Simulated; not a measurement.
# What a trial cell of SrCl₃ relaxes into

These are results of DFT PBE, scalar-relativistic, plane waves, PAW, not measurements. Cutoff 420 eV, Γ-centred k mesh, Gaussian smearing, no spin polarisation in the final step.

SrCl₃ was placed on the AlF3 structure type (R-3c, No. 167), with Sr in place of Al, Cl in place of F, at a guessed volume.

```xyz
8
Lattice="3.2944 1.9020 5.5440 -3.2944 1.9020 5.5440 0.0000 -3.8040 5.5440" Properties=species:S:1:pos:R:3 pbc="T T T"
Sr    0.0000    0.0000    8.3160
Sr    0.0000    0.0000    0.0000
Cl   -0.4777   -1.9020    6.9300
Cl    1.8860    0.5373    6.9300
Cl   -1.4083    1.3647    6.9300
Cl    0.4777    1.9020    9.7020
Cl   -1.8860   -0.5373    9.7020
Cl    1.4083   -1.3647    9.7020
```

Cell and atoms relax at zero pressure; the relaxation can't lower the symmetry of the start. After a coarse first stage the cell is made exact in the group found at 0.06 Å.

Energies over the elements count from the elements' standard structures at the same level (Cl₂ as a molecule), with no empirical corrections.

**Question.** Describe the relaxed structure.

**Answer.** It ends in Pm-3n (No. 223). The result has the A15 structure. Conventional cell: a = 5.742 Å. Sr is coordinated by 12 Cl at 3.21 Å; Cl is coordinated by 2 Cl at 2.87 Å, 4 Sr at 3.21 Å and 8 Cl at 3.52 Å.

```
Sr Cl
1.0
     5.74237    0.00000    0.00000
     0.00000    5.74237    0.00000
     0.00000    0.00000    5.74237
Sr Cl
2 6
Direct
  0.50000 0.50000 0.50000
  0.00000 0.00000 0.00000
  0.50000 0.25000 0.00000
  0.00000 0.50000 0.75000
  0.25000 0.00000 0.50000
  0.50000 0.75000 0.00000
  0.00000 0.50000 0.25000
  0.75000 0.00000 0.50000
```

**Question.** What are its volume, energy, density and gap?

**Answer.** The volume per atom is 23.67 Å³, the density is 3.40 g/cm³ and the energy over the elements is -1.73 eV/atom. The gap on the 8×8×8 mesh is 0 eV (a metal).

The final run used a 8×8×8 mesh on its 8-atom cell and 0.10 eV smearing. The k mesh leaves about 4 meV/atom of noise in metals. Symmetry constrained the relaxation, so the result can be a saddle point.

Cost: 3 runs of about 1 core-minutes in all, on Intel Xeon 6975P-C (Granite Rapids) (shared hosts).